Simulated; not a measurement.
**NaLaS₂: reading a single point**

```yaml
crystal:
  lattice:
    - [3.97284, 0.00000, 0.00000]
    - [-1.98642, 3.44058, 0.00000]
    - [-1.98642, 1.14686, 6.96708]
  atoms:
    - { symbol: Na, position: [0.00000, 0.00000, 0.00000] }
    - { symbol: La, position: [0.50000, 0.50000, 0.50000] }
    - { symbol: S, position: [0.23595, 0.76405, 0.70785] }
    - { symbol: S, position: [0.76405, 0.23595, 0.29215] }
```

Level: PBE, no spin polarisation; 420 eV; 8×8×8 Γ-centred mesh; fermi-dirac occupations (width 0.1 eV); the program, fixed geometry.

Forces: The largest is on S3 (and as large on other atoms): 2.06 eV/Å, components (0.00, 0.00, 2.06). It makes 122° with the line to a nearest neighbour, La2 at 2.71 Å.
Band edges: Within 0.7 eV of the edges, the states project mainly on S p (85 %) below the gap and on La d (60 %) and La f (14 %) above it.
Electronic structure: The gap is 2.69 eV, indirect (the least direct gap found is 2.83 eV).
Formation energy: -1.68 eV an atom against the elements' usual phases (free molecules for gases, crystals otherwise, with no correction for O₂ or N₂), so it is bound against them; other compounds may still compete. Relaxing would lower it.
Contacts: La–S at 2.71 Å: least valence density 0.38 e/Å³ and ELF 0.26 there. Na–S at 3.07 Å: least valence density 0.06 e/Å³ and ELF 0.02 there, a closed-shell (ionic or weak) contact. Both are smooth PAW fields, read partly inside the augmentation spheres.

Origin: a known structure type with other elements, at an estimated volume, so it need not be a known compound. Caveats: atoms or cell far from equilibrium; f levels without a U or exact exchange are poorly placed.

Run time: the run behind this (4 atoms in its input) needed 34 s (wall time) on one thread (processor not recorded). The program was a development build.
